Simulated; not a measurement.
# Transmission past a defect: Al wire along [100], 5 atoms a period, Mn in place of one Al, part 2 of 4

What does the defect do to the conductance?

DFT PBE, plane waves, PAW; relaxation of a wire's period (the session's first sound run).

So far. Step 2 (The relaxed wire): The cell's length comes to 3.750 Å with spin left out.

### 3. Bands of the perfect wire

This step: DFT PBE, plane waves, PAW; channels and complex bands of a perfect wire.

At the relaxed period the Bloch states of the perfect wire are found at each energy: those that move forward count the open channels, and those that decay describe how a disturbance dies away inside the wire itself. An energy step of 0.035 eV is under the 0.039 eV that the program asks for its thermal average at 300 K.

input.yaml reads:

```yaml
crystal:
  lattice:
    - [10.84, 0.0, 0.0]
    - [0.0, 10.84, 0.0]
    - [0.0, 0.0, 3.7496834318]
  atoms:
    - { symbol: Al, position: [0.5, 0.5, 0.0] }
    - { symbol: Al, position: [0.320362543, 0.5, 0.5] }
    - { symbol: Al, position: [0.5, 0.320362543, 0.5] }
    - { symbol: Al, position: [0.5, 0.679637457, 0.5] }
    - { symbol: Al, position: [0.679637457, 0.5, 0.5] }
kpoints:
  mp_grid: { grid: [1, 1, 22] }
scf:
  occupations: { method: fermi_dirac, width: 0.05 }
hamiltonian:
  xc: pbe
output:
  transmission:
    e_range: [-1.26, 1.26]
    de: 0.035
    kmesh: [1, 1]
    reduced_basis: true
    leads: [[0, 0]]
basis:
  ecutwfc: "350 eV"
```

Started as:

```console
$ dft run input.yaml --threads 4 --pin off --max-ram 16384MiB --backend cpu --events-out ev --progress --plain --runs-dir out
```

Numbers of over 12 decimals in the logs are rounded to 6 here.

Output:

```text
Warning: basis.ecutwfc = 350 eV is below the records' recommended 420 eV, and the density's cutoff is lower with it unless basis.ecutrho_ratio is high enough to keep the records' density cutoff: compare with a run at a higher cutoff
[...]
Crystal: 5 atoms, lattice volume = 440.609 Å³
Basis set: ecut = 350 eV, 6559 PW (Γ)
Bands: 13, of which v1, the nominal top of the filled ones, is band 8 counted from 1 (7 counted from 0)
Symmetry: 16 space group operations
[...]
k-points: 12 of 22
[...]
SCF iter   1: F=—  HF=-2682.384982 eV  |F-HF|=—  |Δ(HF+E_count)|=         —  Δρ=1.56e-3  dr2=2.45e-2  ethr=1.77e-3  ⟨swp⟩=9.9  Hψ=1261  notcnv=0
[...]
SCF iter   7: F=-2682.391545 eV  HF=-2682.391545 eV  |F-HF|=2.58e-9  |Δ(HF+E_count)|=   1.19e-8  Δρ=4.16e-7  dr2=3.51e-9  ethr=6.67e-10  ⟨swp⟩=4.6  Hψ=538  notcnv=0
SCF 1 converged in 7 iterations: F = -2682.391545 eV  dr2 = 3.51e-9
[...]
transmission: 5 of 30 steps passed
transmission: 10 of 30 steps passed
[...]
transmission: 30 of 30 steps passed
SCF converged after 7 iterations
Free energy (F): -2682.391545 eV
[...]
Internal energy: -2682.373935 eV  (E = F + TS)
E sigma→0 (E₀):  -2682.382740 eV
Entropy (-TS):   -0.017610 eV (-3.522 meV/atom)
Fermi energy:    -1.879906 eV
[...]
--- Band table (eV; the first three rows and the last of 12) ---
  k-point 0: bands = [... 4 lower, -3.6962, -2.9269, -1.5009, -1.3928, -1.3928, 0.4434, 0.4434, 0.7632, ... 1 higher]
  k-point 1: bands = [... 4 lower, -3.6789, -2.9101, -1.7850, -1.3758, -1.3758, 0.4422, 0.4422, 1.0817, ... 1 higher]
  k-point 2: bands = [... 4 lower, -3.6286, -2.8595, -2.3887, -1.3261, -1.3261, 0.3940, 0.3940, 1.1923, ... 1 higher]
  k-point 11: bands = [... 4 lower, -3.6952, -3.6952, -2.6355, -2.2565, -1.6821, -0.7073, -0.0409, -0.0409, ... 1 higher]
--- Transmission ---
  basis      : 861 plane waves across, 5 finite elements along
  points     : 1, standing for a mesh of 1 x 1
  filling    : by the input's occupations and mesh, since the crystals that have channels conduct as metals do. If one of these is a semiconductor, that mesh has misplaced its level
  energies   : 73 from -1.260000 to 1.260000 eV about the Fermi level, 0.035000 eV apart; the leads are filled to 0.000000 eV, and channels, transmission and decay are at 0.000000 eV
  crystal 0  : Al5, at the sites [0, 0], period 3.7497 Å: whole cells are its period
    offset         : up to 0.0000 Å between an atom of the period and one for which it stands
    filled         : 48.7 meV over the level at which it is neutral
    channels       : 4.000000e0 a spin
    conductance    : 2.6372e14 S/m² at 300 K; may be off by some 0.0 % by where its bands' edges are placed, 0.0 % from the distance to neutral
```

It took 51 s on 4 threads of Arm Neoverse V1, shared host; peak memory 0.96 GiB; 2.6 min of CPU time.

In the SCF lines HF is the Harris–Foulkes energy and dr2 the Hartree energy of the density residual, in eV; the loop may stop once dr2 is under the threshold and the program's other checks hold. Hψ counts applications of the Hamiltonian.

This step gave:

```
energy at zero smearing                                  : -2682.3827 eV
channels at the energy nearest the Fermi level, one spin : 4
conductance of the lead as this run defines it           : 4.000 G₀
band gap                                                 : 0 eV
```

Open channels of the lead, one spin against energy, zero at the Fermi level:

energy (eV), open channels of the lead, one spin and a bar:
```
    -1.26       5.00 #########################
    -1.19       5.00 #########################
    -1.12       5.00 #########################
    -1.05       5.00 #########################
    -0.98       6.00 ##############################
    -0.91       6.00 ##############################
    -0.84       6.00 ##############################
    -0.77       6.00 ##############################
    -0.70       5.00 #########################
    -0.63       5.00 #########################
    -0.59       5.00 #########################
    -0.53       5.00 #########################
    -0.46       5.00 #########################
    -0.39       5.00 #########################
    -0.32       4.00 ####################
    -0.24       4.00 ####################
    -0.17       4.00 ####################
    -0.10       4.00 ####################
    -0.04       4.00 ####################
     0.00       4.00 ####################
     0.04       4.00 ####################
     0.10       4.00 ####################
     0.17       4.00 ####################
     0.24       3.00 ###############
     0.32       3.00 ###############
     0.39       2.00 ##########
     0.46       2.00 ##########
     0.53       4.00 ####################
     0.59       4.00 ####################
     0.63       4.00 ####################
     0.70       4.00 ####################
     0.77       0.00 
     0.84       0.00 
     0.91       0.00 
     0.98       0.00 
     1.05       4.00 ####################
     1.12       4.00 ####################
     1.19       5.00 #########################
     1.26       5.00 #########################
```

The slowest values at each energy, most degenerate partners merged, listed up to 1.5 1/Å. Im kz of the slowest decaying states against energy, zero at the Fermi level:

```csv
energy (eV),decay 1 (Å⁻¹),decay 2 (Å⁻¹),decay 3 (Å⁻¹),decay 4 (Å⁻¹)
-1.26,0.266,0.739,1.02,1.11
-1.16,0.189,0.717,1.01,1.10
-1.05,0.0159,0.695,0.994,1.09
-0.94,0.671,0.980,1.08,1.08
-0.84,0.647,0.965,1.06,1.06
-0.77,0.631,0.955,1.05,1.05
-0.67,0.0759,0.605,0.939,1.04
-0.56,0.107,0.578,0.924,1.03
-0.46,0.127,0.549,0.908,1.01
-0.35,0.0537,0.141,0.519,0.892
-0.24,0.112,0.151,0.486,0.876
-0.14,0.145,0.157,0.451,0.859
-0.04,0.162,0.168,0.413,0.842
0.00,0.163,0.174,0.399,0.836
0.04,0.163,0.180,0.385,0.830
0.14,0.164,0.195,0.338,0.812
0.24,0.0805,0.163,0.206,0.284
0.35,0.137,0.160,0.214,0.215
0.46,0.0372,0.102,0.155,0.172
0.56,0.0549,0.148,0.197,0.226
0.67,0.0668,0.138,0.217,0.229
0.77,0.0161,0.0756,0.127,0.230
0.84,0.0370,0.0804,0.117,0.231
0.94,0.0342,0.0862,0.0989,0.230
1.05,0.0738,0.0906,0.228,0.260
1.16,0.0259,0.0939,0.225,0.266
1.26,0.0962,0.221,0.271,0.586
```

By hand: the program gives 2.6372 × 10^14 S/m² over the cell's cross-section of 117.51 Å² = 1.175 × 10^-18 m², so one cell conducts 3.099 × 10^-4 S. Divided by G0 = 2e²/h = 7.748 × 10^-5 S this is 4.00 G0, a resistance of 3.23 kΩ.

At the computed energy nearest the Fermi level there are 4 channels a spin, and the thermal average gives 4.00 G₀.

(Part 2 of 4 ends here.)

[Logs are printed without paths, hosts, clocks, repeated set-up lines and the standing remarks that a program may print on its own settings, such as how far it seeks lower states.]

[Hosts, paths, dates, database ids (printed as entryN), source tags and the programs' standing remarks are cut or masked in the printed files.]
